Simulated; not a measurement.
Input and output for CaCd2As2: DFT, PBE, all-electron LAPW, scalar-relativistic. This run: product.

The cell comes from a relaxation on PAW files under the same functional, begun from a database entry that needn't be the ground state.

Command: `dft run input.yaml --threads 2 --pin off --max-ram 5120MiB --backend cpu --events-out ev --progress --plain --runs-dir out` It took 22 s on 2 threads of AMD EPYC 9R45 96-Core Processor (Zen 5) (shared host), peak memory 1 GiB.

```yaml
crystal:
  lattice:
    - [4.4461118701, 0.0, 0.0]
    - [-2.2230559351, 3.8504458276, 0.0]
    - [0.0, 0.0, 7.2281690785]
  atoms:
    - { symbol: Ca, position: [0.0, 0.0, 0.0] }
    - { symbol: Cd, position: [0.3333333333, 0.6666666667, 0.6342166027] }
    - { symbol: Cd, position: [0.6666666667, 0.3333333333, 0.3657833973] }
    - { symbol: As, position: [0.3333333333, 0.6666666667, 0.2355229563] }
    - { symbol: As, position: [0.6666666667, 0.3333333333, 0.7644770437] }
kpoints:
  mp_grid: { grid: [9, 9, 5] }
scf:
  occupations: { method: fermi_dirac, width: 0.05 }
hamiltonian:
  xc: pbe
  pseudopotentials: { kind: all_electron, lapw: { basis_error: 0.0005 } }
output:
  forces: true
  stress: true
  eigenvalues: true
```

Output:

```
LAPW: plane waves up to 8.466 Å⁻¹, error target 5.0e-4 eV per atom; small_component_spin mean_spin; Ca in spheres of 1.411 Å, 16 of its electrons in bands, Dirac shells []; As in spheres of 1.323 Å, 23 of its electrons in bands, Dirac shells []; Cd in spheres of 1.411 Å, 20 of its electrons in bands, Dirac shells [] (how accurate: hamiltonian.pseudopotentials.lapw.basis_error, Limitations)
Engine: dft
Pseudopotentials: kind: all_electron
Pseudopotential: Ca, LAPW, valence charge 16, lapw/all_electron/scalar/gaussian/Ca, Koelling and Harmon's equation, gaussian nucleus
Pseudopotential: Cd, LAPW, valence charge 20, lapw/all_electron/scalar/gaussian/Cd, Koelling and Harmon's equation, gaussian nucleus
Pseudopotential: As, LAPW, valence charge 23, lapw/all_electron/scalar/gaussian/As, Koelling and Harmon's equation, gaussian nucleus
Functional definition: PBE
  parameter kappa = 0.804
  parameter beta = 0.06672455060314922
  exchange = pbe_x(kappa = kappa, mu = beta*pi^2/3)
  correlation = pbe_c(beta = beta)
Crystal: 5 atoms, lattice volume = 123.743 Å³
Basis set: ecut = 273.1048774319167 eV, 1261 PW (Γ), exchange–correlation at level 2
Bands: 62, of which v1, the nominal top of the filled ones, is band 51 counted from 1 (50 counted from 0)
Symmetry: 12 space group operations
Space group: P-3m1 (ITA 164), of the structure as read, at distance tolerance 5.0e-5 Å
k-points: 50 of 405
Non-local potential: Ca, projectors of the file, none
Non-local potential: Cd, projectors of the file, none
Non-local potential: As, projectors of the file, none
Initial density: superposition of atomic densities (chi_scale 0.1, normalization cell, long waves kept (reshape's long-wave potential 0.12 eV rms))
Initial wavefunctions: plane waves of lowest kinetic energy (no species holds an atomic orbital)
Functional: x = pbe(κ = 0.804, μ = 0.2195149727645171), c = pbe(β = 0.06672455060314922)
iter 1 solved again at ethr=4.38e-3 eV; its pass at ethr=1.00e-1 eV (dr2=4.46e0 eV) is discarded
SCF iter   1: F=—  HF=-446037.487840 eV  |F-HF|=—  |Δ(HF+E_count)|=         —  Δρ=3.05e-2  dr2=4.47e0  ethr=4.38e-3  ⟨swp⟩=2.0  Hψ=19400  notcnv=0
preconditioner: auto → Resta (q_TF=auto, 2.642 Å⁻¹)  ε∞=5.2  [insulator: Δε(μ)=0.525 eV  Ē_g=9.814 eV  σ=0.050 eV  W_gap=0.99  n_scr=36 (ndim 8)  ℏωp=20.0 eV  f_vac=0.045  D(μ)=0.00/eV (n_scr^D=0)  ε∞_Penn≈5.2]
SCF iter   2: F=—  HF=-446036.350084 eV  |F-HF|=—  |Δ(HF+E_count)|=    1.14e0  Δρ=1.38e-2  dr2=6.51e-1  ethr=4.38e-3  ⟨swp⟩=2.5  Hψ=9531  notcnv=0
SCF iter   3: F=—  HF=-446036.237837 eV  |F-HF|=—  |Δ(HF+E_count)|=   1.12e-1  Δρ=7.82e-3  dr2=1.89e-1  ethr=6.38e-4  ⟨swp⟩=2.0  Hψ=9645  notcnv=0
SCF iter   4: F=—  HF=-446036.206846 eV  |F-HF|=—  |Δ(HF+E_count)|=         —  Δρ=2.70e-3  dr2=1.93e-2  ethr=1.86e-4  ⟨swp⟩=2.0  Hψ=9597  notcnv=0
the basis was enlarged: its passes take 275.3 KiB over the memory plan, 2 of 2 planned eigensolver slots
iter 5 solved again at ethr=1.03e-6 eV; its pass at ethr=1.89e-5 eV (dr2=1.05e-3 eV) is discarded
SCF iter   5: F=—  HF=-446036.208793 eV  |F-HF|=—  |Δ(HF+E_count)|=   1.95e-3  Δρ=6.44e-4  dr2=1.05e-3  ethr=1.03e-6  ⟨swp⟩=2.0  Hψ=15425  notcnv=0
SCF iter   6: F=—  HF=-446036.209238 eV  |F-HF|=—  |Δ(HF+E_count)|=   4.44e-4  Δρ=2.84e-4  dr2=2.02e-4  ethr=1.03e-6  ⟨swp⟩=3.0  Hψ=9216  notcnv=0
SCF iter   7: F=—  HF=-446036.209443 eV  |F-HF|=—  |Δ(HF+E_count)|=   2.05e-4  Δρ=1.16e-4  dr2=3.91e-5  ethr=1.98e-7  ⟨swp⟩=3.0  Hψ=9382  notcnv=0
SCF iter   8: F=—  HF=-446036.209501 eV  |F-HF|=—  |Δ(HF+E_count)|=   5.82e-5  Δρ=5.46e-5  dr2=9.27e-6  ethr=3.84e-8  ⟨swp⟩=3.0  Hψ=9502  notcnv=0
SCF iter   9: F=—  HF=-446036.209504 eV  |F-HF|=—  |Δ(HF+E_count)|=   3.09e-6  Δρ=2.67e-5  dr2=1.90e-6  ethr=9.09e-9  ⟨swp⟩=3.0  Hψ=9444  notcnv=0
SCF iter  10: F=-446036.209505 eV  HF=-446036.209505 eV  |F-HF|=6.34e-8  |Δ(HF+E_count)|=   1.03e-6  Δρ=7.50e-6  dr2=9.12e-8  ethr=1.86e-9  ⟨swp⟩=3.0  Hψ=9466  notcnv=0
SCF 1 converged in 10 iterations: F = -446036.209505 eV  dr2 = 9.12e-8
SCF converged after 10 iterations
Free energy (F): -446036.209505 eV
Harris-Foulkes:  -446036.209505 eV  (|F-HF|=6.34e-8)
Internal energy: -446036.209176 eV  (E = F + TS)
E sigma→0 (E₀):  -446036.209340 eV
Entropy (-TS):   -0.000329 eV (-0.066 meV/atom)
Fermi energy:    10.867839 eV
--- Per-component energies (eV) ---
  E_band       = -5485.259117
  E_kinetic    = 463406.255348
  E_xc         = -13969.231157
  E_electrostatic = -895473.233366  (all electrons and nuclei)
  E_smearing   = -0.000329  (= −TS)
  E_closure    = 0.000000  (closes the sum)
  E_atoms      = -446020.471627  (free atoms, spherical and without spin; not in F)
  Σ components = -446036.209505   (vs F -446036.209505, Δ=0.00e0)
  Basis errors (estimates in eV, not in F): energy 1.7e-4 per atom: plane waves 1.5e-4 (8.2e-5 summed), levels above the bands 2.9e-54, relativity 2.1e-8, radial functions 2.3e-5, core shells 3.2e-7; eigenvalues (radial functions only) 1.5e-6; not estimated: angular momenta, meshes, grids; target (lapw.basis_error) 5.0e-4; muffin-tin radii Ca 1.411 Å, As 1.323 Å, Cd 1.411 Å
--- Forces (eV/Å), atoms counted from 1 ---
  atom   1  Ca     0.00000000    -0.00000000     0.00000000
  atom   2  Cd     0.00000000     0.00000000    -0.00309722
  atom   3  Cd    -0.00000000    -0.00000000     0.00309722
  atom   4  As     0.00000000     0.00000000    -0.00324308
  atom   5  As    -0.00000000    -0.00000000     0.00324308
  max |Σ_I F_I| component: 4.63e-18 eV/Å
--- Stress (GPa, compression-positive) ---
        0.028455      -0.000000      -0.000000
       -0.000000       0.028455       0.000000
       -0.000000       0.000000       0.003510
  P = ⅓ Tr σ = 0.0201 GPa (0.201 kbar)
--- Band table (eV; the first three rows and the last of 50) ---
  k-point 0: bands = ["-317.9088", "-317.9057", "-317.9057", "-173.8067", "-173.8067", "-117.1809", "-117.1809", "-117.1758", "-117.1758", "-117.1758", "-117.1758", "-91.9400", "-91.9391", "-53.0022", "-53.0004", "-53.0004", "-52.9962", "-52.9953", "-52.9953", "-30.4917", "-24.2181", "-24.2181", "-24.2180", "-24.2180", "-24.2153", "-24.2152", "-24.2099", "-24.2099", "-24.2097", "-24.2097", "-11.5339", "-11.4801", "-11.4801", "-0.5824", "-0.0103", "1.8264", "1.8264", "1.8351", "1.8351", "2.1504", "2.1504", "2.2724", "2.3387", "2.4212", "2.4212", "5.8199", "9.4886", "9.4886", "10.4911", "10.7332", "10.7332", "10.9448", "11.5125", "13.1194", "13.3195", "13.3195", "14.2979", "14.2979", "15.2668", "15.2668", "16.3886", "17.6941"]
  k-point 1: bands = ["-317.9088", "-317.9057", "-317.9057", "-173.8067", "-173.8067", "-117.1809", "-117.1809", "-117.1758", "-117.1758", "-117.1758", "-117.1758", "-91.9400", "-91.9391", "-53.0022", "-53.0004", "-53.0004", "-52.9962", "-52.9953", "-52.9953", "-30.4917", "-24.2181", "-24.2181", "-24.2180", "-24.2180", "-24.2153", "-24.2152", "-24.2099", "-24.2099", "-24.2097", "-24.2097", "-11.5340", "-11.4801", "-11.4801", "-0.5252", "-0.0578", "1.8245", "1.8245", "1.8359", "1.8359", "2.1525", "2.1525", "2.2160", "2.3027", "2.4199", "2.4199", "6.0884", "9.5709", "9.5709", "9.7032", "10.5793", "10.5793", "11.1884", "11.9771", "13.3046", "13.3707", "13.3707", "14.3629", "14.3629", "15.3782", "15.3782", "15.7703", "17.3313"]
  k-point 2: bands = ["-317.9088", "-317.9057", "-317.9057", "-173.8067", "-173.8067", "-117.1809", "-117.1809", "-117.1758", "-117.1758", "-117.1758", "-117.1758", "-91.9400", "-91.9391", "-53.0022", "-53.0004", "-53.0004", "-52.9962", "-52.9953", "-52.9953", "-30.4917", "-24.2181", "-24.2181", "-24.2180", "-24.2180", "-24.2153", "-24.2152", "-24.2099", "-24.2099", "-24.2097", "-24.2097", "-11.5340", "-11.4801", "-11.4801", "-0.3773", "-0.1908", "1.8214", "1.8214", "1.8372", "1.8372", "2.0909", "2.1559", "2.1559", "2.2926", "2.4177", "2.4177", "6.6180", "8.8726", "9.7810", "9.7810", "10.2662", "10.2662", "11.2883", "12.2739", "13.3841", "13.3841", "14.1033", "14.7366", "14.7366", "15.0156", "15.2724", "15.2724", "16.5807"]
  k-point 49: bands = ["-317.9088", "-317.9057", "-317.9057", "-173.8067", "-173.8067", "-117.1809", "-117.1809", "-117.1758", "-117.1758", "-117.1758", "-117.1758", "-91.9395", "-91.9395", "-53.0021", "-53.0021", "-53.0012", "-52.9950", "-52.9950", "-52.9947", "-30.4899", "-24.2181", "-24.2181", "-24.2180", "-24.2178", "-24.2151", "-24.2151", "-24.2098", "-24.2097", "-24.2097", "-24.2096", "-11.5234", "-11.5068", "-11.5068", "0.0477", "0.0477", "1.8781", "2.0029", "2.0436", "2.0436", "2.1174", "2.1862", "2.1862", "2.3359", "2.7341", "2.7341", "6.1353", "6.1353", "7.4371", "8.2028", "9.1874", "9.1874", "12.7047", "12.7047", "13.9129", "14.4367", "14.4367", "14.7878", "15.2518", "15.2518", "16.4735", "16.8331", "16.8331"]
```

Next run (reactant 1), as changes to the input before:

```diff
   lattice:
-    - [4.4461118701, 0.0, 0.0]
-    - [-2.2230559351, 3.8504458276, 0.0]
-    - [0.0, 0.0, 7.2281690785]
+    - [-4.0712668416, 4.0712668416, 2.3789837306]
+    - [4.0712668416, -4.0712668416, 2.3789837306]
+    - [4.0712668416, 4.0712668416, -2.3789837306]
   atoms:
-    - { symbol: Ca, position: [0.0, 0.0, 0.0] }
-    - { symbol: Cd, position: [0.3333333333, 0.6666666667, 0.6342166027] }
-    - { symbol: Cd, position: [0.6666666667, 0.3333333333, 0.3657833973] }
-    - { symbol: As, position: [0.3333333333, 0.6666666667, 0.2355229563] }
-    - { symbol: As, position: [0.6666666667, 0.3333333333, 0.7644770437] }
+    - { symbol: Cd, position: [0.75, 0.25, 0.5] }
+    - { symbol: Cd, position: [0.0, 0.0, 0.0] }
+    - { symbol: As, position: [0.375, 0.5629648849, 0.6879648849] }
+    - { symbol: As, position: [0.3129648849, 0.125, 0.6879648849] }
+    - { symbol: As, position: [0.875, 0.6870351151, 0.3120351151] }
+    - { symbol: As, position: [0.4370351151, 0.625, 0.3120351151] }
 kpoints:
-  mp_grid: { grid: [9, 9, 5] }
+  mp_grid: { grid: [8, 8, 8] }
 scf:
```

Results part of the output:

```
SCF 1 converged in 10 iterations: F = -550567.125482 eV  dr2 = 4.22e-8
SCF converged after 10 iterations
Free energy (F): -550567.125482 eV
[... lines left out ...]
  k-point 1: bands = ["-380.6711", "-380.6711", "-380.6631", "-380.6631", "-380.6609", "-380.6609", "-380.6402", "-380.6402", "-380.6381", "-380.6381", "-175.7647", "-175.7645", "-175.7645", "-175.7643", "-119.1832", "-119.1812", "-119.1812", "-119.1791", "-119.1340", "-119.1326", "-119.1326", "-119.1313", "-119.0942", "-119.0940", "-119.0940", "-119.0939", "-93.2173", "-93.2173", "-54.2861", "-54.2861", "-54.2731", "-54.2731", "-54.2677", "-54.2677", "-26.2863", "-26.2474", "-26.2457", "-26.2456", "-26.2037", "-26.1941", "-26.1941", "-26.1727", "-26.1726", "-26.1594", "-26.1566", "-26.1447", "-26.1381", "-26.1263", "-26.1245", "-26.1245", "-26.1214", "-26.1119", "-26.1118", "-26.1107", "-3.9102", "-1.4173", "-1.3218", "0.3792", "0.7030", "0.7201", "0.7484", "0.8114", "0.8551", "0.9047", "0.9238", "1.0070", "1.0284", "2.3095", "4.0911", "5.1656", "6.5905", "6.6863", "7.1438", "7.1866", "8.0987", "8.1494", "9.4178", "11.9309", "12.1926", "12.6045", "13.1353", "13.4788", "14.0612", "14.1753", "14.4739", "15.4727", "16.9977", "17.1046", "17.2763", "17.8647", "18.3731", "19.0630"]
  k-point 2: bands = ["-380.6711", "-380.6711", "-380.6631", "-380.6631", "-380.6609", "-380.6609", "-380.6402", "-380.6402", "-380.6381", "-380.6381", "-175.7647", "-175.7645", "-175.7645", "-175.7643", "-119.1832", "-119.1812", "-119.1812", "-119.1791", "-119.1340", "-119.1326", "-119.1326", "-119.1313", "-119.0942", "-119.0940", "-119.0940", "-119.0939", "-93.2173", "-93.2173", "-54.2861", "-54.2861", "-54.2731", "-54.2731", "-54.2677", "-54.2677", "-26.2860", "-26.2472", "-26.2458", "-26.2454", "-26.2037", "-26.1942", "-26.1940", "-26.1728", "-26.1727", "-26.1593", "-26.1566", "-26.1446", "-26.1381", "-26.1266", "-26.1246", "-26.1245", "-26.1214", "-26.1121", "-26.1118", "-26.1108", "-3.8344", "-1.6111", "-1.2857", "0.3347", "0.6961", "0.7103", "0.7820", "0.8098", "0.8274", "0.8835", "0.9292", "1.0022", "1.0584", "2.2597", "4.2793", "5.3004", "6.5546", "6.7217", "7.2076", "7.4164", "7.9102", "8.0636", "9.8464", "11.7175", "11.8204", "12.8240", "12.9731", "13.5572", "13.7888", "14.4525", "14.4861", "14.8658", "16.2163", "16.8416", "17.4381", "18.1609", "18.1808", "18.9990"]
  k-point 58: bands = ["-380.6711", "-380.6711", "-380.6631", "-380.6631", "-380.6609", "-380.6609", "-380.6402", "-380.6402", "-380.6381", "-380.6381", "-175.7647", "-175.7645", "-175.7645", "-175.7643", "-119.1832", "-119.1812", "-119.1812", "-119.1791", "-119.1340", "-119.1326", "-119.1326", "-119.1313", "-119.0942", "-119.0940", "-119.0940", "-119.0939", "-93.2173", "-93.2173", "-54.2861", "-54.2860", "-54.2731", "-54.2731", "-54.2677", "-54.2676", "-26.2849", "-26.2466", "-26.2452", "-26.2452", "-26.2034", "-26.1940", "-26.1940", "-26.1731", "-26.1731", "-26.1589", "-26.1567", "-26.1443", "-26.1381", "-26.1277", "-26.1248", "-26.1248", "-26.1215", "-26.1123", "-26.1123", "-26.1112", "-3.4620", "-1.7921", "-1.7921", "0.0954", "0.6083", "0.8108", "0.8108", "0.8226", "0.8716", "0.8716", "0.8796", "1.0881", "1.0881", "1.9159", "5.2119", "5.2119", "5.9187", "7.5694", "8.1986", "8.1986", "8.5965", "9.0371", "9.8887", "10.6383", "10.6383", "11.7809", "11.7809", "12.2308", "12.4192", "15.1572", "15.4182", "15.4182", "16.2825", "16.2825", "16.3221", "16.4839", "17.9085", "18.4386"]
```

Next run (reactant 2), as changes to the input before:

```diff
   lattice:
-    - [-4.0712668416, 4.0712668416, 2.3789837306]
-    - [4.0712668416, -4.0712668416, 2.3789837306]
-    - [4.0712668416, 4.0712668416, -2.3789837306]
+    - [3.8475417015, 0.0, 0.0]
+    - [0.0, 3.8475417015, 0.0]
+    - [0.0, 0.0, 3.8475417015]
   atoms:
-    - { symbol: Cd, position: [0.75, 0.25, 0.5] }
-    - { symbol: Cd, position: [0.0, 0.0, 0.0] }
-    - { symbol: As, position: [0.375, 0.5629648849, 0.6879648849] }
-    - { symbol: As, position: [0.3129648849, 0.125, 0.6879648849] }
-    - { symbol: As, position: [0.875, 0.6870351151, 0.3120351151] }
-    - { symbol: As, position: [0.4370351151, 0.625, 0.3120351151] }
+    - { symbol: Ca, position: [0.0, 0.0, 0.0] }
+    - { symbol: Cd, position: [0.5, 0.5, 0.5] }
 kpoints:
-  mp_grid: { grid: [8, 8, 8] }
+  mp_grid: { grid: [10, 10, 10] }
 scf:
```

Command: `dft run input.yaml --threads 2 --pin off --max-ram 5120MiB --backend cpu --events-out ev --progress --plain --runs-dir out` It took 2.4 s on 2 threads of AMD EPYC 9R45 96-Core Processor (Zen 5), with other jobs on the host, peak memory 0.39 GiB.

Results part of the output:

```
SCF 1 converged in 9 iterations: F = -170750.648481 eV  dr2 = 3.28e-8
SCF converged after 9 iterations
Free energy (F): -170750.648481 eV
Harris-Foulkes:  -170750.648481 eV  (|F-HF|=7.16e-8)
Internal energy: -170750.637274 eV  (E = F + TS)
E sigma→0 (E₀):  -170750.642878 eV
Entropy (-TS):   -0.011207 eV (-5.603 meV/atom)
Fermi energy:    9.705384 eV
--- Per-component energies (eV) ---
  E_band       = -605.830647
  E_kinetic    = 178135.975422
  E_xc         = -5193.357186
  E_electrostatic = -343693.255510  (all electrons and nuclei)
  E_smearing   = -0.011207  (= −TS)
  E_closure    = 0.000000  (closes the sum)
  E_atoms      = -170747.257194  (free atoms, spherical and without spin; not in F)
  Σ components = -170750.648481   (vs F -170750.648481, Δ=0.00e0)
  Basis errors (estimates in eV, not in F): energy 1.4e-4 per atom: plane waves 1.2e-4 (6.3e-5 summed), levels above the bands 7.8e-33, relativity 8.6e-9, radial functions 2.1e-5, core shells 1.1e-7; eigenvalues (radial functions only) 1.0e-6; not estimated: angular momenta, meshes, grids; target (lapw.basis_error) 5.0e-4; muffin-tin radii Ca 1.566 Å, Cd 1.766 Å
--- Forces (eV/Å), atoms counted from 1 ---
  atom   1  Ca     0.00000000    -0.00000000     0.00000000
  atom   2  Cd    -0.00000000     0.00000000     0.00000000
  max |Σ_I F_I| component: 1.30e-30 eV/Å
--- Stress (GPa, compression-positive) ---
        0.011052       0.000000       0.000000
        0.000000       0.011052       0.000000
        0.000000       0.000000       0.011052
  P = ⅓ Tr σ = 0.0111 GPa (0.111 kbar)
--- Band table (eV; the first three rows and the last of 56) ---
  k-point 0: bands = ["-92.8662", "-53.9037", "-53.9037", "-53.9037", "-31.6634", "-12.6331", "-12.6331", "-12.6331", "1.1329", "1.1329", "1.3443", "1.3443", "1.3443", "3.6369", "11.2843", "11.2843", "13.9454", "13.9454", "13.9454"]
  k-point 1: bands = ["-92.8662", "-53.9038", "-53.9037", "-53.9037", "-31.6628", "-12.6425", "-12.6324", "-12.6324", "1.1362", "1.1527", "1.3382", "1.3382", "1.3457", "3.7509", "11.0644", "11.3067", "13.3195", "13.3195", "13.6637"]
  k-point 2: bands = ["-92.8662", "-53.9040", "-53.9037", "-53.9037", "-31.6613", "-12.6672", "-12.6305", "-12.6305", "1.1448", "1.2039", "1.3225", "1.3225", "1.3493", "4.0907", "10.2607", "11.3675", "12.7902", "12.7902", "13.4945"]
  k-point 55: bands = ["-92.8662", "-53.9045", "-53.9045", "-53.9045", "-31.6457", "-12.7065", "-12.7065", "-12.7065", "1.1875", "1.1875", "1.1875", "1.5007", "1.5007", "9.2549", "9.2549", "9.2549", "9.7146", "13.8939", "13.8939"]
```
